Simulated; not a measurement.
The calculation used DFT PBE, scalar-relativistic, plane waves, PAW. All cells share a 420 eV cutoff and Γ-centred k meshes spaced at most about 0.3 Å⁻¹ (about 0.25 or finer for metals, 2π included). No spin polarisation.

These are static total energies at zero pressure.

Two forms of Y2Be2Pb were relaxed alike.

A.

Space group I4/mmm (No. 139). a = 4.627 Å, b = 4.627 Å, c = 10.716 Å, α = 90.00°, β = 90.00°, γ = 90.00°
| atom | site | symmetry | x | y | z |
| --- | --- | --- | --- | --- | --- |
| Y | 4d | -4m2 | 0.0000 | 0.5000 | 0.2500 |
| Be | 4e | 4mm | 0.0000 | 0.0000 | 0.4058 |
| Pb | 2a | 4/mmm | 0.0000 | 0.0000 | 0.0000 |

B.

Space group P4/mmm (No. 123). a = 5.350 Å, b = 5.350 Å, c = 3.976 Å, α = 90.00°, β = 90.00°, γ = 90.00°
```
atom  site  symmetry       x       y       z
   Y    2e      mmm.  0.0000  0.5000  0.5000
  Be    2h       4mm  0.5000  0.5000  0.2526
  Pb    1a     4/mmm  0.0000  0.0000  0.0000
```

Question: Which would you expect to be lower, and how large is the difference?

Answer: B is lower, by 215 meV/atom. A has the ThCr2Si2 type, space group I4/mmm (No. 139), 22.9 Å³/atom and no gap on its mesh; B has space group P4/mmm (No. 123), 22.8 Å³/atom and no gap. Counting all near atoms (those within 1.25 times the shortest distance at each site; a plus sign parts nearer from farther groups), A has Y 4+8, Be 1, Pb 16 and B has Y 4+4, Be 2, Pb 8+10. Even the lower one lies +0.10 eV/atom against the reference forms of the elements (uncorrected), so neither is stable at this level. Both come from invented guesses. The lowest form computed isn't among them: it has space group C2/m (No. 12), 21.4 Å³/atom and lies 287 meV/atom below the best shown.

These runs have no spin–orbit coupling, which can matter for Pb. Cells relaxed within their symmetry can be saddle points. Some types were kept out of the candidates beforehand, so the set may lack a known form.
